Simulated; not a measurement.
A single-point calculation of SnS in the rocksalt structure with a PAW code, at the level PBE0. Cell and atoms come from a relaxation with r2SCAN.

Input file:
```yaml
crystal:
  lattice:
    - [0.0, 2.9035646081, 2.9035646081]
    - [2.9035646081, 0.0, 2.9035646081]
    - [2.9035646081, 2.9035646081, 0.0]
  atoms:
    - { symbol: Sn, position: [0.0, 0.0, 0.0] }
    - { symbol: S, position: [0.5, 0.5, 0.5] }
kpoints:
  mp_grid: { grid: [6, 6, 6] }
  band_path:
    path:
      - [0.0, 0.0, 0.0]
      - [0.5, 0.0, 0.5]
      - [0.625, 0.25, 0.625]
      - [0.375, 0.375, 0.75]
      - [0.5, 0.5, 0.5]
      - [0.5, 0.25, 0.75]
      - [-0.062419, -0.031331, 0.468831]
      - [0.5, 0.475, 0.525]
    npoints: 1
hamiltonian:
  xc: pbe0
scf:
  occupations: { method: fixed }
  n_extra_bands: 4
output:
  forces: true
  stress: true
  eigenvalues: true
  write_density: true
  write_potential: true
  elf: true
  volumetric_format: npy
```

Command: `dft run input.yaml --threads 2 --pin off --max-ram 2211MiB --backend cpu --events-out ev --progress --plain --runs-dir out`. It took 58 s on 2 threads of Arm Neoverse V2, with other jobs on the host, load about 0.3 per core; peak host memory 1.2 GiB.

Abridged output:
```
scf.n_extra_bands = 4 over 10 filled bands (N_el = 20.0): the run solves 14 bands
Pseudopotential: Sn, paw, valence charge 14, recommended cutoff 420 eV (normal)
Pseudopotential: S, paw, valence charge 6, recommended cutoff 420 eV (normal)
Functional definition: PBE0
Crystal: 2 atoms, lattice volume = 48.958 Å³
Basis set: ecut = 420 eV, 941 PW (Γ)
Symmetry: 48 space group operations
Space group: Fm-3m (ITA 225)
k-points: 16 of 216
hybrid outer 1: dexx = +8.464e-3 eV, tail = 5.11e-5 eV
hybrid outer 2: dexx = +1.023e-6 eV, tail = 1.33e-8 eV, Δε = 3.80e-3 eV
hybrid SCF converged: 2 outer / 10 inner (+3 warm-up)
Free energy (F): -6931.000007 eV
Fermi energy:    8.657005 eV
--- Per-component energies (eV) ---
  E_band       = -143.562889
  E_kinetic    = 289.978563
  E_local      = -1057.013239
  E_nonlocal   = -5.549479
  E_hartree    = 604.251392
  E_xc         = -368.077140
  E_vxc        = -142.229270
  E_exx        = -55.437581
  E_paw        = -4793.569531
  E_vpaw       = -326.376248
  E_ewald      = -1545.767826
  E_core_change = 0.184835
--- Stress (GPa, compression-positive) ---
       -0.321811       0.000000       0.000000
        0.000000      -0.321811       0.000000
        0.000000       0.000000      -0.321811
  P = ⅓ Tr σ = -0.3218 GPa (-3.218 kbar)
```

bands.tsv, columns around the gap (it counts bands from 0):
```tsv
# k_distance	band_5	band_6	band_7	band_8	band_9	band_10	band_11	band_12	band_13
# fermi_ev = 8.657005
# [0, 0, 0] at k_distance = 0.000000
# [0.5, 0, 0.5] at k_distance = 1.081978
# [0.625, 0.25, 0.625] at k_distance = 1.464515
# [0.375, 0.375, 0.75] at k_distance = 2.127088
# [0.5, 0.5, 0.5] at k_distance = 2.789662
# [0.5, 0.25, 0.75] at k_distance = 3.554736
# [-0.062419, -0.031331, 0.468831] at k_distance = 4.415320
# [0.5, 0.475, 0.525] at k_distance = 5.517622
# levels_relative_to = fermi_ev
0.000	-16.326	-5.855	-3.655	-3.655	-3.655	5.732	5.732	5.732	6.700
1.082	-14.747	-7.279	-7.044	-5.186	-5.186	3.555	6.444	6.444	6.524
1.465	-14.753	-8.529	-6.814	-4.644	-3.445	3.746	4.453	5.865	6.414
2.127	-14.753	-8.529	-6.814	-4.644	-3.445	3.746	4.453	5.865	6.414
2.790	-15.121	-9.872	-3.402	-3.402	0.000	0.645	1.934	1.934	9.181
3.555	-14.711	-8.351	-6.389	-6.389	-1.813	2.299	5.235	5.235	8.629
4.415	-15.107	-9.838	-3.628	-3.460	0.100	0.266	2.030	2.480	9.062
5.518	-15.112	-9.850	-3.552	-3.439	0.177	0.257	1.995	2.322	9.103
```
In order the rows are Γ, X, U, K, L, W, L–W (0.12), L–W (0.10).

Planar averages along the third cell vector, from rho_z.tsv and v_z.tsv (valence density with its augmentation; electrostatic potential energy of an electron, of which only differences have a meaning):
```tsv
z (Å)	ρ (e/Å³)	v_es (eV)
0.00	0.903	7.77
0.27	0.752	7.19
0.55	0.473	6.16
0.82	0.294	5.95
1.10	0.249	6.43
1.37	0.269	5.97
1.64	0.288	5.05
1.92	0.287	4.71
2.05	0.286	4.68
2.33	0.289	4.82
2.60	0.282	5.45
2.87	0.255	6.36
3.15	0.258	6.21
3.42	0.364	5.91
3.70	0.610	6.64
3.97	0.862	7.61
```

PBE0 gives a direct gap of 0.08 eV at L–W (0.10 of the way from L). (So small a gap could close between the points sampled.) The mean stress, -0.3 GPa, is small, and the program warns that its thresholds are loose for a hybrid's stress.

No spin polarisation. The prototype was imposed, so other structures may be more stable.

Spin-orbit coupling is left out.

The meshes of the hybrids are coarse, so their gaps aren't converged to the digits shown.
